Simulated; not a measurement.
The elements of this relaxed trial crystal are hidden behind letters.

```
lattice vectors (Å)
  -2.1958    2.1958    3.9969
   2.1958   -2.1958    3.9969
   2.1958    2.1958   -3.9969
fractional positions
X 0.7500 0.2500 0.5000
X 0.2500 0.7500 0.5000
X 0.5000 0.5000 0.0000
Z 0.0000 0.0000 0.0000
```

These are results of an electronic-structure code, DFT PBE, scalar-relativistic, plane waves, PAW, not measurements. Settings of the last relaxation (4-atom cell): 420 eV, 12×12×12 k points, Gaussian smearing of 0.10 eV, no spin polarisation.

* Space group: I4/mmm (No. 139)
* Conventional cell: a = 4.392 Å, c = 7.994 Å
* Volume per atom: 19.27 Å³
* Density: 5.81 g/cm³
* Energy over the elements: −0.33 eV/atom
* Gap on the 12×12×12 mesh of the 4-atom cell: 0 eV (a metal)

Energies are uncorrected and count from the elements' standard states at the same level.

Q: X is an s-block element of period 3 and Z is a d-block element of period 6. Which elements are they?

A: X = Mg, Z = Au, so the formula is Mg3Au, here in the TiAl3 (D0_22) type. Density times volume gives a mean mass of 5.81 × 19.27/1.6605 = 67.4 u per atom, and this set has 67.5 u. Mg on a site of symmetry -4m2 is surrounded by 4 Au at 2.97 Å and 8 Mg at 2.97–3.11 Å; around Mg on a site of symmetry 4/mmm lie 8 Mg at 2.97 Å and 4 Au at 3.11 Å; around Au lie 12 Mg at 2.97–3.11 Å. Other sets within the hints have nearly the same mass, so mass alone doesn't settle it; this one was computed.

Spin–orbit coupling, which can matter for Au, is left out. Symmetry constrained the relaxation, so the result can be a saddle point. Another cell of the same search, in P4_2/mnm, lies 76 meV/atom lower, so this cell isn't the stable form at this level.

Cost: 3 of the runs behind this (PBE cell relaxation; inputs of 4 to 16 atoms) took 19 to 85 s of wall time each, on 1 to 4 threads of AMD EPYC 7R43 (Zen 3). Launch command of the longest: `dft run input.yaml --threads 1 --pin off --max-ram 2560MiB --backend cpu --events-out ev --progress --plain --runs-dir out`. The hosts were shared with other jobs. The program was a development build.
